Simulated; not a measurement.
Structure relaxation of FeO2

Level of theory: DFT PBE, scalar-relativistic, plane waves, PAW. Cutoff 420 eV, Γ-centred k mesh, Gaussian smearing, collinear spin, first started from parallel moments.

The start puts FeO2 on the sites of a reported Li2Pt cell (P6/mmm, No. 191), with Fe in place of Pt, O in place of Li, at a guessed volume.

```xyz
3
Lattice="3.8670 0.0000 0.0000 -1.9335 3.3489 0.0000 0.0000 0.0000 2.4582" Properties=species:S:1:pos:R:3 pbc="T T T"
Fe    0.0000    0.0000    0.0000
O     0.0000    2.2326    1.2291
O     1.9335    1.1163    1.2291
```

Steps on the 6×6×8 mesh (3 atoms). 5 of 8 steps are shown, and the free energy counts from the last. Trial steps that were taken back and renewals of the plane-wave basis can be among the rows.

```tsv
step	ΔF (meV/atom)	V (Å³/atom)	P (GPa)
1	243.7	10.61	-18.16
2	72.3	9.75	-9.51
3	0.1	9.10	2.54
6	0.2	9.23	-0.14
8	0.0	9.23	0.09
```

A final relaxation ran on a 18×18×18 mesh. The relaxed crystal, P6/mmm (No. 191):

```cif
data_structure
_symmetry_space_group_name_H-M 'P6/mmm'
_symmetry_Int_Tables_number 191
_cell_length_a 3.4981
_cell_length_b 3.4981
_cell_length_c 2.6117
_cell_angle_alpha 90.000
_cell_angle_beta 90.000
_cell_angle_gamma 120.000
_cell_volume 27.68
loop_
_atom_site_label
_atom_site_type_symbol
_atom_site_symmetry_multiplicity
_atom_site_Wyckoff_symbol
_atom_site_fract_x
_atom_site_fract_y
_atom_site_fract_z
_atom_site_occupancy
Fe1 Fe 1 a 0.00000 0.00000 0.00000 1
O1 O 2 d 0.33333 0.66667 0.50000 1
```

* Volume per atom: 9.23 Å³
* Density: 5.27 g/cm³
* Energy over the elements: 0.42 eV/atom
* Gap on the 18×18×18 mesh: 0 eV (a metal)
* Net moment per atom: 1.35 μB
* Largest site moment: 3.57 μB

The zero of energy is the elements' standard structures at the same level (O₂ as a molecule); no fitted shifts are applied.

The final run used a 18×18×18 mesh on its 3-atom cell and 0.10 eV smearing. For metals, differences of a few meV/atom aren't resolved.

A structure relaxed within its symmetry needn't be a true minimum.

Cost: 3 runs of about 2.7 core-minutes in all, on Intel Xeon 6975P-C (Granite Rapids) (shared hosts).